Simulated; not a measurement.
**Trial structures of LaGe2: starts and ends**

These are results of DFT PBE, scalar-relativistic, plane waves, PAW, not measurements. All cells share a 420 eV cutoff and Γ-centred k meshes spaced at most about 0.3 Å⁻¹ (about 0.25 or finer for metals, 2π included). No spin polarisation in the final relaxations.

Each guess was relaxed in cell and atoms at zero pressure, within the symmetry of its start. These are static total energies at zero pressure. Coordination counts Ge atoms around La (those within 1.25 times the shortest such distance or 1.15 times the sum of covalent radii).

| guess | made from | start group | V start (Å³/atom) | end group | V end (Å³/atom) | coordination at the end | gap on mesh (eV) | E over the lowest end (meV/atom) |
| --- | --- | --- | --- | --- | --- | --- | --- | --- |
| 1 | random cell | P4/mmm | 27.2 | P4/mmm | 36.0 | La 4 | 0 | 1326 |
| 2 | SmCd2 type | P6/mmm | 23.0 | P6/mmm (AlB2) | 24.4 | La 12 | 0 | 0 |
| 3 | random cell | I4/mmm | 27.2 | ? | ? | ? | ? | ? |
| 4 | PrPt2 type | Fd-3m | 21.4 | Fd-3m (cubic Laves (C15)) | 22.8 | La 12 | 0 | 183 |
| 5 | CeMg2 type | P-3m1 | 25.9 | P-3m1 | 27.7 | La 4 | 0 | 608 |
| 6 | LiO2 type | Fm-3m | 20.3 | Fm-3m (fluorite) | 29.0 | La 8 | 0 | 566 |

Guess 3 as it starts:

```xyz
3
Lattice="-2.7215 2.7215 2.7504 2.7215 -2.7215 2.7504 2.7215 2.7215 -2.7504" Properties=species:S:1:pos:R:3 pbc="T T T"
La    0.0000    0.0000    2.7504
Ge    0.0000    2.7215    1.3752
Ge    2.7215    0.0000    1.3752
```

Question: Predict the end of this guess and its energy over the lowest end.

Answer: It ends in space group I4/mmm (No. 139), with a = 5.799 Å, c = 5.128 Å, 28.7 Å³/atom and no gap. It lies 0.39 eV/atom over the lowest end, above guess 4 and below guess 6. Counting Ge atoms around La, this end has La 8 and the lowest (guess 2) has La 12. This end holds Ge–Ge chains (shortest 2.56 Å); the lowest (guess 2) holds Ge–Ge nets (shortest 2.58 Å).

```yaml
crystal:
  lattice:
    - [-2.89946, 2.89946, 2.56382]
    - [2.89946, -2.89946, 2.56382]
    - [2.89946, 2.89946, -2.56382]
  atoms:
    - { symbol: La, position: [0.50000, 0.50000, 0.00000] }
    - { symbol: Ge, position: [0.75000, 0.25000, 0.50000] }
    - { symbol: Ge, position: [0.25000, 0.75000, 0.50000] }
```

Formation energies are uncorrected and refer to the elements' standard structures at the same level.

Question: Is the lowest end bound against the elements?

Answer: Yes: its formation energy is −0.66 eV/atom. Whether it is stable depends on the other phases of the system, which aren't compared here.

A magnetic state wasn't ruled out in cells without spin, among them P4/mmm. Cells relaxed within their symmetry can be saddle points. A lower structure may well exist outside this small set. Some structure types and database cells were kept out of the candidates from the start, so a known form may be missing.

Time and hardware: 6 of the runs behind this (PBE cell relaxation; inputs of 3 to 6 atoms) took 25 s to 3.7 min of wall time each (median 1.9 min), on one thread of Intel Xeon Platinum 8259CL (Skylake/Cascade Lake). Launch command: `dft run input.yaml --threads 1 --pin off --max-ram 2560MiB --backend cpu --events-out ev --progress --plain --runs-dir out`. The hosts were shared with other jobs. The program was a development build.
